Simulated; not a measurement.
Theory: DFT PBE, scalar-relativistic, plane waves, PAW. All cells share a 420 eV cutoff and Γ-centred k meshes spaced at most about 0.3 Å⁻¹ (2π included). No spin polarisation.

Each guess is relaxed in cell and atoms at zero pressure, on a coarse mesh first where it starts far from rest and then on a converged one. The steps can't lower the symmetry of the start, but it can rise. Energies are static (0 K, no zero-point motion).

Two unrelaxed guesses for AlB3P4:

Guess 1.

```xyz
8
Lattice="-2.4587 2.4587 4.9174 2.4587 -2.4587 4.9174 2.4587 2.4587 -4.9174" Properties=species:S:1:pos:R:3 pbc="T T T"
Al    0.0000    0.0000    0.0000
B     0.0000    0.0000    4.9174
B     2.4587    0.0000    2.4587
B     0.0000    2.4587    2.4587
P     1.2293    1.2293    3.6881
P     1.2293    1.2293   -1.2293
P    -1.2293    1.2293    6.1467
P     1.2293   -1.2293    6.1467
```

Guess 2.

```xyz
8
Lattice="4.9174 0.0000 0.0000 0.0000 4.9174 0.0000 0.0000 0.0000 4.9174" Properties=species:S:1:pos:R:3 pbc="T T T"
Al    2.4587    2.4587    2.4587
B     0.0000    0.0000    2.4587
B     0.0000    2.4587    0.0000
B     2.4587    0.0000    0.0000
P     1.2293    1.2293    1.2293
P     1.2293    3.6880    3.6880
P     3.6880    1.2293    3.6880
P     3.6880    3.6880    1.2293
```

Question: Where do they end, and which end is lower?

Answer: Guess 1 ends lower, by 62 meV/atom. Guess 1: I-42m at 14.9 Å³/atom → I-42m at 13.8 Å³/atom; Guess 2: P-43m at 14.9 Å³/atom → P-43m at 14.0 Å³/atom. Counting P atoms around Al and B (those within 1.25 times the shortest such distance or 1.15 times the sum of covalent radii), the end of guess 1 and the end of guess 2 both have Al 4, B 4. End of guess 1. Conventional cell: a = 4.810 Å, c = 9.561 Å. Al has 4 P at 2.28 Å; B on a site of symmetry -42m has 4 P at 1.99 Å; around P lie 3 B at 1.99–2.04 Å and 1 Al at 2.28 Å; 1 more site not described. End of guess 2. Conventional cell: a = 4.815 Å. Around Al lie 4 P at 2.24 Å; B is surrounded by 4 P at 2.04 Å; P is surrounded by 3 B at 2.04 Å and 1 Al at 2.24 Å.

Ends held by symmetry can be saddle points. Neither end is the lowest form computed: that has Al and B ordered on zinc blende sites, space group P-4m2 (No. 115) and lies 21 meV/atom below the better end. Some structure types and database cells were kept out of the candidates from the start, so a known form may be missing.
